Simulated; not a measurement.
A trial structure of SiAs was built thus: ordered vacancies on the cation sites of antifluorite (R-3m, No. 166) (occupants of the shared sites, in ratio, Si: 2, vacant: 2). Its size is a rough estimate.

```cif
data_structure
_symmetry_space_group_name_H-M 'R-3m:H'
_symmetry_Int_Tables_number 166
_cell_length_a 3.8310
_cell_length_b 3.8310
_cell_length_c 18.7680
_cell_angle_alpha 90.000
_cell_angle_beta 90.000
_cell_angle_gamma 120.000
_cell_volume 238.55
loop_
_atom_site_label
_atom_site_type_symbol
_atom_site_symmetry_multiplicity
_atom_site_Wyckoff_symbol
_atom_site_fract_x
_atom_site_fract_y
_atom_site_fract_z
_atom_site_occupancy
Si1 Si 6 c 0.00000 0.00000 0.87500 1
As1 As 6 c 0.33333 0.66667 0.91667 1
```

These are results of DFT PBE, scalar-relativistic, plane waves, PAW, not measurements. Cutoff 420 eV, Gaussian smearing, Γ-centred meshes. Cell and atoms relax first on a coarse mesh and then on a finer one. In between, the cell is made exact in the group found at 0.06 Å. In metals the finer mesh still leaves noise of several meV/atom or more. The steps can't lower the symmetry of their start. No spin polarisation.

A guess keeps its type if space group and coordination stay and the shape of the cell changes little (axis ratios within about 15 %, angles within 6°); the volume may change.

Problem. Does this structure survive the relaxation?

Solution. It keeps its type. The symmetry stays R-3m (No. 166). The volume per atom grows by 26.0 %, from 19.9 to 25.0 Å³. The shortest distance goes from 2.35 Å (Si–As) to 2.44 Å (Si–As). The ratio c/a of the conventional cell changes by a factor of 0.92. Counting neighbours within 15 % of an atom's shortest distance, the start has As 4, Si 4 and the end As 4, Si 4.

The last run used a 12×12×12 mesh for its 4-atom cell and Gaussian smearing of 0.10 eV. No dispersion correction is applied, so the spacing and binding between layers, chains or molecules are poorly described. A structure relaxed within its symmetry needn't be a true minimum.

Wall time of the runs with 4 atoms in the input, where recorded: PBE single point, 7.3 s; PBE cell relaxation (2 runs), 47 s to 4.7 min each. They ran on one thread of AMD EPYC (Zen 3). Launch command: `dft run input.yaml --threads 1 --pin off --max-ram 2560MiB --backend cpu --events-out ev --progress --plain --runs-dir out`. This isn't a like-for-like benchmark. The hosts were shared, so the times are rough. The program was a development build.
